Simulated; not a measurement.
# V (omega type): a single-point run

Wanted: a converged single-point run for V (omega type), and a check of what comes out. The structure is shown as the input types it.

Program: an electronic-structure code. Level of theory: DFT, PBE, all-electron LAPW, scalar-relativistic. These are calculated values, not measurements.

## (1) The system as given

It takes space group P6/mmm (No. 191, hexagonal). The conventional cell has a = 3.562 Å, b = 3.562 Å, c = 1.912 Å, α = 90.00°, β = 90.00°, γ = 120.00°. Around V (site symmetry 6/mmm) lie 2 V at 1.91 Å. V (site symmetry -6m2) has 5 V at 1.91 to 2.06 Å as nearest neighbours.

Coordinates:

```
V
1.0
     3.56176    0.00000    0.00000
    -1.78088    3.08458    0.00000
     0.00000    0.00000    1.91162
V
3
Direct
  0.00000 0.00000 0.00000
  0.33333 0.66667 0.50000
  0.66667 0.33333 0.50000
```

## (2) The calculation

input.yaml

```yaml
crystal:
  lattice:
    - [3.56176069, 0.0, 0.0]
    - [-1.78088035, 3.08457524, 0.0]
    - [0.0, 0.0, 1.91162168]
  atoms:
    - { symbol: V, position: [0.0, 0.0, 0.0] }
    - { symbol: V, position: [0.3333333333, 0.6666666667, 0.5] }
    - { symbol: V, position: [0.6666666667, 0.3333333333, 0.5] }
kpoints:
  mp_grid: { grid: [8, 8, 12] }
  band_path:
    path:
      - [0.0, 0.0, 0.0]
      - [0.5, 0.0, 0.0]
      - [0.3333333333, 0.3333333333, 0.0]
      - [0.0, 0.0, 0.0]
      - [0.0, 0.0, 0.5]
      - [0.5, 0.0, 0.5]
      - [0.3333333333, 0.3333333333, 0.5]
      - [0.0, 0.0, 0.5]
      - [0.5, 0.0, 0.5]
    npoints: 14
scf:
  occupations: { method: fermi_dirac, width: 0.08 }
  max_iter: 50
hamiltonian:
  xc: pbe
  pseudopotentials: { kind: all_electron, lapw: { basis_error: 0.001 } }
output:
  forces: true
  stress: true
  eigenvalues: true
  populations: true
```

Started as:

```sh
$ dft run input.yaml --threads 1 --pin off --max-ram 3072MiB --backend cpu --events-out ev --progress --plain --runs-dir out
```

What happens when this is run?

The program finished normally. It gives a pressure of 397 GPa, which is large; a structure far from rest gives such values too, whatever the setting.

The structure is squeezed far below its natural size. The shortest distance in the input is 1.91 Å.

Fix: use the intended lattice or bond lengths.

Time and hardware: of two timed runs behind this (inputs of 3 atoms), the shorter took 41 s of wall time and the longer 55 s, on one thread of Arm Neoverse V1. The hosts were shared, and the program was a development build.
